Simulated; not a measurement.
Sc3InN4 (ordering on wurtzite) by several functionals

All numbers come from an electronic-structure code. Note: simulated data, non-magnetic, for a generated structure that need not be the stable one.

Structure: an ordered 8-atom cell of Sc3InN4 on the wurtzite lattice (Imm2) (no longer in that coordination), at its r2SCAN minimum. It is orthorhombic, Imm2 (No. 44); conventional cell a = 3.722 Å, b = 9.128 Å, c = 6.456 Å, 13.71 Å³ an atom. Around In lie 5 N at 2.17–2.36 Å; around Sc lie 5 N at 2.15–2.29 Å; around N lie 4 Sc at 2.15–2.21 Å and 1 In at 2.36 Å; around N lie 4 Sc at 2.13–2.29 Å and 1 In at 2.17 Å; around Sc lie 5 N at 2.12–2.21 Å; around N lie 3 Sc at 2.12–2.28 Å and 2 In at 2.18 Å.

```cif
data_structure
_symmetry_space_group_name_H-M 'Imm2'
_symmetry_Int_Tables_number 44
_cell_length_a 3.7217
_cell_length_b 9.1282
_cell_length_c 6.4563
_cell_angle_alpha 90.000
_cell_angle_beta 90.000
_cell_angle_gamma 90.000
_cell_volume 219.34
loop_
_atom_site_label
_atom_site_type_symbol
_atom_site_symmetry_multiplicity
_atom_site_Wyckoff_symbol
_atom_site_fract_x
_atom_site_fract_y
_atom_site_fract_z
_atom_site_occupancy
In1 In 2 a 0.00000 0.00000 0.66432 1
Sc1 Sc 4 d 0.00000 0.25032 0.33352 1
N1 N 4 d 0.00000 0.74157 0.66708 1
N2 N 2 a 0.00000 0.00000 0.32791 1
Sc2 Sc 2 b 0.50000 0.00000 0.16785 1
N3 N 2 b 0.50000 0.00000 0.83873 1
```

Gaps on the r2SCAN cell, each the least over its mesh and the special points:
```json
{"level": "PBE", "k mesh": "8×8×8", "gap (eV)": "1.50", "kind": "indirect", "edges": "Γ → X–F₀ (0.80)", "least direct gap (eV)": "1.70"}
{"level": "PBE+SOC", "k mesh": "8×8×8", "gap (eV)": "1.50", "kind": "indirect", "edges": "Γ → X–F₀ (0.77)", "least direct gap (eV)": "1.70"}
{"level": "r2SCAN", "k mesh": "8×8×8", "gap (eV)": "1.88", "kind": "indirect", "edges": "Γ → X–F₀ (0.77)", "least direct gap (eV)": "2.10"}
{"level": "HSE06", "k mesh": "4×4×4", "gap (eV)": "2.65", "kind": "indirect", "edges": "Γ → X–F₀ (0.77)", "least direct gap (eV)": "2.74"}
{"level": "PBE0", "k mesh": "4×4×4", "gap (eV)": "3.35", "kind": "indirect", "edges": "Γ → X–F₀ (0.77)", "least direct gap (eV)": "3.41"}
```
PBE: smearing of 0.02 eV; the others have fixed occupations.
Wave cutoffs: 420 eV, 500 eV (r2SCAN).
Points off the special ones are mesh points or PBE's searched band edges, reused at the other levels.

The HSE06 gap is indirect, 2.65 eV (Γ to X–F₀ (0.77 of the way from X)), below the direct gap of 2.74 eV at Γ. Spin-orbit coupling changes the PBE gap by -0.003 eV, to 1.50 eV.

r2SCAN covers 33 % of the step from PBE to HSE06, while HSE06 needs about 4 times r2SCAN's rough cost (on a coarser mesh). For gaps to 0.1 eV, spin-orbit coupling (up to 0.01 eV here) can be left out. All these functionals give a gap of the same kind, indirect.

Only the levels marked +SOC include spin-orbit coupling.

Timing: 7 timed runs behind this (inputs of 8 atoms) took 19 s to 2.6 min of wall time each (median 64 s), on 4 threads of Arm Neoverse V2. Of these: PBE band structure, 19 s; r2SCAN single point, 30 s; r2SCAN relaxation, 56 s; PBE relaxation, 64 s; HSE06 single point, 2.1 min; PBE0 single point, 2.1 min. Launch command: `dft run input.yaml --threads 4 --pin off --max-ram 6451MiB --backend cpu --events-out ev --progress --plain --runs-dir out`. This isn't a like-for-like benchmark. The hosts were shared, and the program was a development build.
